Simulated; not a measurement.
# CrB (Fm-3m): notebook

Runs on CrB. Level: PBE. Tasks: single point.

All numbers are computed with an electronic-structure code; they aren't measurements. Logs are shortened: lines on timing, memory, paths and dates and some standing lists are left out, and cuts for length are marked.

## Step 1: The structure

The structure is cubic, space group Fm-3m (No. 225). Conventional cell: a = 4.159 Å, b = 4.159 Å, c = 4.159 Å, α = 90.00°, β = 90.00°, γ = 90.00°. Around Cr (site symmetry m-3m) lie 6 B at 2.08 Å. B (site symmetry m-3m) is surrounded by 6 Cr at 2.08 Å.

The cell was built by a generator and needn't be a form met in nature.

## Step 2: Single point, PBE, collinear spin, ferromagnetic start

input.yaml

```yaml
crystal:
  lattice:
    - [0.0, 2.07968, 2.07968]
    - [2.07968, 0.0, 2.07968]
    - [2.07968, 2.07968, 0.0]
  atoms:
    - { symbol: Cr, position: [0.5, 0.5, 0.5], spin: 1.5 }
    - { symbol: B, position: [0.0, 0.0, 0.0] }
hamiltonian:
  xc: pbe
  pseudopotentials: { kind: paw }
magnetization:
  spin_polarized: true
  initial_magnetization: 1.5
  spin_locking: { lock_magnetization: hard }
kpoints:
  mp_grid: { grid: [9, 9, 9] }
scf:
  occupations: { method: fermi_dirac, width: 0.05 }
  lower_state_search: "off"
output:
  forces: true
  stress: true
  eigenvalues: true
```

Potentials or basis: built-in PAW.

Run with:

```bash
$ dft run input.yaml --threads 2 --pin off --max-ram 5632MiB --backend cpu --events-out ev --progress --plain --runs-dir out
```

Standard output:

```text
Warning: output.stress: scf.convergence.dr2_threshold = 1e-7 eV (the SCF's general default) is looser than the 2e-10 eV advised for a printed stress (1e-10 eV for each atom of the cell: 2). What an SCF threshold leaves in a stress goes as its square root, and in the free energy as the threshold itself, and one threshold admits the most on a small cell: of the crystals measured, under no hybrid functional and no lock of the moments, on runs that ended without the residual-converged pass, on stresses that held no estimate of that error, the worst erred by over 100 MPa in a component at 1e-7 eV an atom and by under 5 at 1e-10. Set scf.convergence.dr2_threshold to 2e-10 eV or tighter. The threshold is an SCF's pass mark: one that does not reach it within its budget of iterations ends unconverged, or closes short of it on a stop that the run arms, and scf.convergence.dr2_threshold's page says what that costs each kind of run
Warning: RAYON_NUM_THREADS=2 ignored (pool sized by the plan → 2); use --threads N
Engine: dft, aarch64-unknown-linux-gnu
Pseudopotentials: kind: paw
Pseudopotential: Cr, paw, valence charge 14, recommended cutoff 420 eV (normal), Cr.paw
Pseudopotential: B, paw, valence charge 3, recommended cutoff 420 eV (normal), B.paw
Functional definition: PBE
  parameter kappa = 0.804
  parameter beta = 0.06672455060314922
  exchange = pbe_x(kappa = kappa, mu = beta*pi^2/3)
  correlation = pbe_c(beta = beta)
Crystal: 2 atoms, lattice volume = 17.990 Å³
Basis set: ecut = 420 eV, 339 PW (Γ), exchange–correlation on 40×40×40 points (8 copies of the dense FFT grid, shifted against one another)
Bands: 14, of which v1, the nominal top of the filled ones, is band 9 counted from 1 (8 counted from 0)
Symmetry: 48 space group operations
Space group: Fm-3m (ITA 225), of the structure as read, at distance tolerance 2.6e-5 Å
Magnetic group: BNS 225.116 (UNI 1618), of the structure as read, at distance tolerance 2.6e-5 Å
k-points: 35 of 729
Non-local potential: Cr, projectors of the file, l = 0: 3, l = 1: 2, l = 2: 3, l = 3: 1
Non-local potential: B, projectors of the file, l = 0: 2, l = 1: 2, l = 2: 1
PAW form: soft (Blöchl's): semilocal exchange-correlation on the pseudo side does not see the compensation charge
PAW one-centre angular grid: Cr, 590 points (default); XC on 64 Gauss nodes
PAW one-centre angular grid: B, 110 points (default); XC on 64 Gauss nodes
Initial density: superposition of atomic densities (chi_scale 0.1, normalization cell)
Starting moments: Σ|m| = 1.5 μB on 1 of 2 sites
Initial wavefunctions: pseudopotential atomic-orbital guess
Functional: x = pbe(κ = 0.804, μ = 0.2195149727645171), c = pbe(β = 0.06672455060314922)
SCF iter   1: F=—  HF=-3537.928962 eV  |F-HF|=—  |Δ(HF+E_count)|=         —  Δρ=2.09e-1 (↑2.09e-1 ↓1.40e-1)  dr2=2.37e1  dr2_m=2.57e-1  M=1.500 μB ∫|m|=1.500 μB  β_m=0.30  ethr=3.10e-3  ⟨swp⟩=3.6  Hψ=4190  notcnv=0
preconditioner: auto → none  [insulator: Δε(μ)=0.144 eV  Ē_g=10.959 eV  σ=0.050 eV  W_gap=0.57  n_scr=8 (ndim 8)  ℏωp=26.3 eV  f_vac=0.000  D(μ)=1.01/eV (n_scr^D=14)  ε∞_Penn≈6.7]
SCF iter   2: F=—  HF=-3534.565532 eV  |F-HF|=—  |Δ(HF+E_count)|=    3.36e0  Δρ=1.17e-1 (↑1.17e-1 ↓8.53e-2)  dr2=6.20e0  dr2_m=6.16e-2  M=1.500 μB ∫|m|=1.570 μB  β_m=0.25  ethr=3.10e-3  ⟨swp⟩=3.1  Hψ=2851  notcnv=0  defer=35
SCF iter   3: F=—  HF=-3533.423330 eV  |F-HF|=—  |Δ(HF+E_count)|=    1.14e0  Δρ=2.13e-2 (↑9.86e-3 ↓2.13e-2)  dr2=9.64e-2  dr2_m=1.09e-2  M=1.500 μB ∫|m|=1.510 μB  β_m=0.39  ethr=3.10e-3  ⟨swp⟩=2.3  Hψ=2380  notcnv=0  defer=35
SCF iter   4: F=—  HF=-3533.438337 eV  |F-HF|=—  |Δ(HF+E_count)|=   1.50e-2  Δρ=1.46e-2 (↑1.46e-2 ↓1.05e-2)  dr2=5.34e-2  dr2_m=6.16e-3  M=1.500 μB ∫|m|=1.552 μB  β_m=0.44  ethr=5.67e-4  ⟨swp⟩=2.2  Hψ=1777  notcnv=0  defer=35
SCF iter   5: F=—  HF=-3533.437529 eV  |F-HF|=—  |Δ(HF+E_count)|=   8.09e-4  Δρ=4.22e-3 (↑4.22e-3 ↓2.41e-3)  dr2=2.85e-3  dr2_m=1.04e-3  M=1.500 μB ∫|m|=1.571 μB  β_m=0.67  ethr=3.14e-4  ⟨swp⟩=2.7  Hψ=1692  notcnv=0  defer=35
SCF iter   6: F=—  HF=-3533.438485 eV  |F-HF|=—  |Δ(HF+E_count)|=   9.56e-4  Δρ=1.57e-3 (↑1.57e-3 ↓3.20e-4)  dr2=3.69e-4  dr2_m=1.34e-4  M=1.500 μB ∫|m|=1.585 μB  β_m=0.80  ethr=1.68e-5  ⟨swp⟩=2.2  Hψ=1589  notcnv=0  defer=35
SCF iter   7: F=—  HF=-3533.438543 eV  |F-HF|=—  |Δ(HF+E_count)|=   5.83e-5  Δρ=5.28e-4 (↑2.45e-4 ↓5.28e-4)  dr2=6.94e-5  dr2_m=6.49e-6  M=1.500 μB ∫|m|=1.589 μB  β_m=0.90  ethr=2.17e-6  ⟨swp⟩=2.5  Hψ=1402  notcnv=0  defer=35
SCF iter   8: F=—  HF=-3533.438525 eV  |F-HF|=—  |Δ(HF+E_count)|=   1.77e-5  Δρ=1.99e-4 (↑1.04e-4 ↓1.99e-4)  dr2=1.04e-5  dr2_m=8.32e-7  M=1.500 μB ∫|m|=1.591 μB  β_m=0.95  ethr=4.08e-7  ⟨swp⟩=1.8  Hψ=1122  notcnv=0  defer=35
SCF iter   9: F=—  HF=-3533.438523 eV  |F-HF|=—  |Δ(HF+E_count)|=   2.50e-6  Δρ=5.37e-5 (↑3.40e-5 ↓5.37e-5)  dr2=9.57e-7  dr2_m=3.60e-8  M=1.500 μB ∫|m|=1.592 μB  β_m=0.98  ethr=6.13e-8  ⟨swp⟩=2.6  Hψ=1346  notcnv=0  defer=35
SCF iter  10: F=-3533.438522 eV  HF=-3533.438522 eV  |F-HF|=2.92e-9  |Δ(HF+E_count)|=   2.76e-7  Δρ=3.04e-6 (↑1.80e-6 ↓3.04e-6)  dr2=3.03e-9  dr2_m=1.29e-10  M=1.500 μB ∫|m|=1.592 μB  ethr=5.88e-10  ⟨swp⟩=4.1  Hψ=3900  notcnv=0
SCF 1 converged in 10 iterations: F = -3533.438522 eV  dr2 = 3.03e-9
SCF converged after 10 iterations
Stability checked in part: among states of this total moment the steps that led to this state did not find it unstable. No probe was made; neither looks for a lower state of another moment (fixed_total_moment; see scf.lower_state_search)
Magnetization: 1.5000 μB (9.2500 up, 7.7500 down)
Absolute magnetization: 1.5918 μB (∫|ρ↑−ρ↓|, with the PAW one-centre terms)
Spin contamination: 0.0198 ħ² per cell (⟨S²⟩ above its minimum at these occupations)
Per-site moments (μB) at R_I (Å): [(1.3164409814533045, 0.8578680000000002), (-0.040693856173953026, 0.8578680000000002)]
Free energy (F): -3533.438522 eV
Harris-Foulkes:  -3533.438522 eV  (|F-HF|=2.92e-9)
Internal energy: -3533.421310 eV  (E = F + TS)
E sigma→0 (E₀):  -3533.429916 eV
Entropy (-TS):   -0.017213 eV (-8.606 meV/atom)
Fermi energy:    16.054659 (↑ 16.768736, ↓ 15.340582) eV
--- Per-component energies (eV) ---
  E_band       = -155.511358
  E_kinetic    = 393.666922
  E_local      = -1393.047234  (includes V_loc(G=0)·N_el)
  E_nonlocal   = 92.589046
  E_hartree    = 606.371162
  E_xc         = -172.795847
  E_vxc        = -217.658739  (∫ρ·V_xc dr)
  E_paw        = -1274.800307  (= ΣΔE_a)
  E_vpaw       = -243.806800  (= ΣTr[D̂ρ^β])
  E_aug_tail   = 0.000405  (compensation charges beyond the density's cutoff)
  E_ewald      = -1785.405456
  E_smearing   = -0.017213  (= −TS)
  E_closure    = -0.000000  (closes the sum)
  Σ components = -3533.438522   (vs F -3533.438522, Δ=0.00e0)
--- Forces (eV/Å), atoms counted from 1 ---
  atom   1  Cr     0.00000000     0.00000000     0.00000000
  atom   2  B     -0.00000000    -0.00000000     0.00000000
  max |Σ_I F_I| component: 9.56e-29 eV/Å
--- Stress (GPa, compression-positive) ---
       12.429990       0.000000      -0.000000
       -0.000000      12.429990      -0.000000
       -0.000000       0.000000      12.429990
  P = ⅓ Tr σ = 12.4300 GPa (124.300 kbar)
--- Band table (eV; the first three rows and the last of 70) ---
  k-point 0 ↑: bands = ["-55.8331", "-27.0901", "-27.0901", "-27.0901", "4.6825", "14.8128", "14.8128", "14.8128", "15.7693", "15.7693", "20.8268", "20.8268", "20.8268", "31.2179"]
  k-point 1 ↑: bands = ["-55.8292", "-27.1196", "-27.0936", "-27.0936", "4.9976", "14.4675", "14.8037", "14.8037", "15.4675", "15.4675", "20.5270", "21.4788", "21.4788", "30.6975"]
  k-point 2 ↑: bands = ["-55.8191", "-27.1940", "-27.1024", "-27.1024", "5.9019", "13.5391", "14.1543", "14.1543", "15.6603", "15.6603", "19.8174", "22.8443", "22.8443", "29.3684"]
  k-point 34 ↓: bands = ["-54.1938", "-25.7142", "-25.6811", "-25.6142", "9.7608", "12.5050", "13.0278", "14.1036", "18.4149", "18.8790", "19.3283", "20.7485", "21.9497", "31.4067"]
```

Run time: 1.1 s. Hardware: 2 threads of Arm Neoverse V1, shared host; peak memory 0.24 GiB.

What came out:

- Free energy: -3533.4385 eV
- Pressure: 12.4 GPa
- Net moment: 1.50 μB per cell
- Absolute moment: 1.59 μB per cell
- Site moments: Cr +1.32; B -0.04 μB

Caveat: the total moment is fixed, so each spin has its own Fermi level; a cell with one magnetic atom can't hold antiferromagnetic order, which such compounds often take; the thresholds are loose for stress.

## Step 3: Single point, PBE, collinear spin, ferromagnetic start

input.yaml, as its differences from that of step 2:

```diff
@@ -6,3 +6,3 @@
   atoms:
-    - { symbol: Cr, position: [0.5, 0.5, 0.5], spin: 1.5 }
+    - { symbol: Cr, position: [0.5, 0.5, 0.5], spin: 2.2 }
     - { symbol: B, position: [0.0, 0.0, 0.0] }
@@ -13,3 +13,3 @@
   spin_polarized: true
-  initial_magnetization: 1.5
+  initial_magnetization: 2.2
   spin_locking: { lock_magnetization: hard }
```

Potentials or basis: built-in PAW.

Run with:

```bash
$ dft run input.yaml --threads 2 --pin off --max-ram 5632MiB --backend cpu --events-out ev --progress --plain --runs-dir out
```

Run time: 1.2 s. Hardware: 2 threads of Arm Neoverse V1, shared host; peak memory 0.24 GiB.

Results (log left out):

* Free energy: -3532.8256 eV
* Pressure: 25.4 GPa
* Net moment: 2.20 μB per cell
* Absolute moment: 2.20 μB per cell
* Site moments: Cr +1.78; B +0.04 μB

Caveat: the total moment is fixed, so each spin has its own Fermi level; a cell with one magnetic atom can't hold antiferromagnetic order, which such compounds often take; the thresholds are loose for stress.

## Step 4: Single point, PBE, collinear spin, ferromagnetic start

input.yaml, as its differences from that of step 3:

```diff
@@ -6,3 +6,3 @@
   atoms:
-    - { symbol: Cr, position: [0.5, 0.5, 0.5], spin: 2.2 }
+    - { symbol: Cr, position: [0.5, 0.5, 0.5], spin: 3.0 }
     - { symbol: B, position: [0.0, 0.0, 0.0] }
@@ -13,3 +13,3 @@
   spin_polarized: true
-  initial_magnetization: 2.2
+  initial_magnetization: 3.0
   spin_locking: { lock_magnetization: hard }
```

Run with:

```bash
$ dft run input.yaml --threads 2 --pin off --max-ram 5632MiB --backend cpu --events-out ev --progress --plain --runs-dir out
```

It took 1.2 s on 2 threads of Arm Neoverse V1, shared host; peak memory 0.24 GiB.

Results (log left out):

| Quantity | Value |
| --- | --- |
| Free energy | -3531.8906 eV |
| Pressure | 43.3 GPa |
| Net moment | 3.00 μB per cell |
| Absolute moment | 3.00 μB per cell |
| Site moments | Cr +2.23; B +0.18 μB |

Caveat: the pressure on the cell as given is tens of GPa; the total moment is fixed, so each spin has its own Fermi level; a cell with one magnetic atom can't hold antiferromagnetic order, which such compounds often take; the thresholds are loose for stress.

## Step 5: The runs side by side

| fixed moment (μB) | pressure (GPa) | moment (μB) |
| --- | --- | --- |
| 1.5 | 12.4 | 1.50 |
| 2.2 | 25.4 | 2.20 |
| 3.0 | 43.3 | 3.00 |

Alike in all rows: task single point; level PBE; potentials or basis built-in PAW; spin collinear, ferromagnetic start; cell as given; k mesh 9 × 9 × 9; cutoff (eV) 420; smearing fermi-dirac 0.05 eV.

Caveats: the total moment is fixed, so each spin has its own Fermi level; a cell with one magnetic atom can't hold antiferromagnetic order, which such compounds often take; the thresholds are loose for stress; the pressure on the cell as given is tens of GPa (some runs).

Absolute energies hang on the potentials; compare differences alone.
